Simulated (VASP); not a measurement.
Wanted: the native input for a VASP 6.6.1 run.

```yaml
Task: single point
Functional: PBEsol
Dispersion: D4
Potentials_or_basis: VASP PAW PBE potentials, release 64 (S, Mo_sv, Se)
Cutoff: 520 eV
k_mesh: 12 × 12 × 1
Occupations: gaussian, width 0.03 eV
Spin: no spin polarisation
Dipole_correction: yes
Further_INCAR_settings: ALGO = Fast; EDIFF = 1e-07; NBANDS = 20
```

The structure of MoSeS lies in POSCAR:

```
MoSeS
1.0
    3.1854284059      0.0000000000      0.0000000000
   -1.5927142029      2.7586619214      0.0000000000
    0.0000000000      0.0000000000     30.1999999990
S Mo Se
1 1 1
Direct
    0.6666666667      0.3333333333      0.2314826045
    0.3333333333      0.6666666667      0.2820827022
    0.6666666667      0.3333333333      0.3384214483
```

The cell was built by a generator and needn't be a form met in nature.

The input as run:

INCAR

```
ALGO = Fast
DIPOL = 0.5 0.5 0.284
EDIFF = 1E-7
ENCUT = 520
GGA = PS
IDIPOL = 3
ISIF = 2
ISMEAR = 0
IVDW = 13
LASPH = True
LCHARG = False
LDIPOL = True
LREAL = False
LWAVE = False
NBANDS = 20
NELM = 100
PREC = Accurate
SIGMA = 0.03
```

KPOINTS

```
k-points
0
Gamma
  12 12 1
```

Potentials or basis: VASP PAW PBE potentials, release 64 (S, Mo_sv, Se).

Run with:

```console
$ cat potpaw_PBE.64/S/POTCAR potpaw_PBE.64/Mo_sv/POTCAR potpaw_PBE.64/Se/POTCAR > POTCAR
$ mpirun -np 1 vasp_std > vasp.out
```

Results of the run:

The largest force is 0.044 eV/Å and the band gap on the k mesh is 1.73 eV, indirect (least direct gap 1.76 eV). The dispersion energy per atom is -0.180 eV.

Caveat: the PAW data sets were made with another functional, which shifts forces and pressure a little.

Wall time 3.6 min on 1 thread of Intel(R) Xeon(R) Platinum 8259CL CPU @ 2.50GHz (Skylake/Cascade Lake), on a shared host, peak memory 0.42 GiB.
